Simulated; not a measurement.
Computed with DFT PBE, scalar-relativistic, plane waves, PAW. All cells share a 420 eV cutoff and Γ-centred k meshes spaced at most about 0.3 Å⁻¹ (2π included). No spin polarisation in the final relaxations.

These are static total energies at zero pressure. All come from trial cells, and lower structures may exist.

Task: Which of these relaxed structures of LiCl is the lowest in energy?
A.

```xyz
6
Lattice="4.9878 0.0000 0.0000 0.0000 4.9878 0.0000 0.0000 0.0000 4.9878" Properties=species:S:1:pos:R:3 pbc="T T T"
Li    0.0000    2.4939    0.0000
Li    0.0000    0.0000    2.4939
Li    2.4939    0.0000    0.0000
Cl    2.4939    0.0000    2.4939
Cl    2.4939    2.4939    0.0000
Cl    0.0000    2.4939    2.4939
```

B.

```xyz
2
Lattice="0.0000 2.7578 2.7578 2.7578 0.0000 2.7578 2.7578 2.7578 0.0000" Properties=species:S:1:pos:R:3 pbc="T T T"
Li    0.0000    0.0000    0.0000
Cl    4.1367    4.1367    4.1367
```

Result: B. It has the zinc blende type, space group F-43m (No. 216); the next, A, with space group Pm-3m (No. 221), lies 0.35 eV/atom higher. Counting Cl atoms around Li (those within 1.25 times the shortest such distance or 1.15 times the sum of covalent radii), the lowest and the next both have Li 4.

Cells relaxed within their symmetry can be saddle points. The part of the Crystallography Open Database at hand lists LiCl in space group No. 225, which no cell shown has. Some candidate types were left out of the draw beforehand, so a known form may be missing.

Time and hardware: of two of the runs behind this (PBE cell relaxation; inputs of 2 to 6 atoms), the shorter took 5.9 s of wall time and the longer 12 s, on one thread of Arm Neoverse V1 or Intel Xeon Platinum 8488C (Sapphire Rapids). Launch command: `dft run input.yaml --threads 1 --pin off --max-ram 2048MiB --backend cpu --events-out ev --progress --plain --runs-dir out`. The hosts were shared, so the times are rough. The program was a development build.
